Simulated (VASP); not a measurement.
**SrTe (strained CsCl): one r²SCAN single-point calculation in two programs**

```
Sr Te
1.0
     3.94273    0.00000    0.00000
     0.00000    3.94273    0.00000
     0.00000    0.00000    3.94273
Sr Te
1 1
Direct
  0.00000 0.00000 0.00000
  0.50000 0.50000 0.50000
```

Datasets and cutoffs are each program's own. VASP's cell holds 16 valence electrons and the unnamed code's 26. The unnamed code's stress includes a Pulay correction; VASP's doesn't.

Cutoffs: 520 eV in VASP, 500 eV in the unnamed code. k meshes: 6×6×6 and 6×6×6.

```csv
,VASP,unnamed code
gap between bands v and c,0.70 eV,0.72 eV
least direct gap,0.70 eV,0.72 eV
pressure,5.0 GPa,4.8 GPa
```

Band v is the last that the valence electrons fill when counted band by band, and c is the next. Levels in eV from the top of v, the unnamed code:

```csv
point,v−1,v,c,c+1
Γ,-0.81,-0.81,0.98,0.98
X,-1.14,-1.14,2.08,5.21
M,-3.40,0.00,0.72,3.42
R,-3.87,-3.87,3.94,3.94
```

VASP:

```json
{"point": "Γ", "v−1": "-0.82", "v": "-0.82", "c": "0.94", "c+1": "0.94"}
{"point": "X", "v−1": "-1.16", "v": "-1.16", "c": "2.04", "c+1": "5.22"}
{"point": "M", "v−1": "-3.42", "v": "0.00", "c": "0.70", "c+1": "3.38"}
{"point": "R", "v−1": "-3.89", "v": "-3.89", "c": "3.94", "c+1": "3.94"}
```

The r2SCAN single point behind this (2 atoms in its input) took 65 s on one MPI rank of Intel Xeon Platinum 8488C. Command: `mpirun -np 1 vasp_std`. The host was shared with other jobs, which can slow a run.
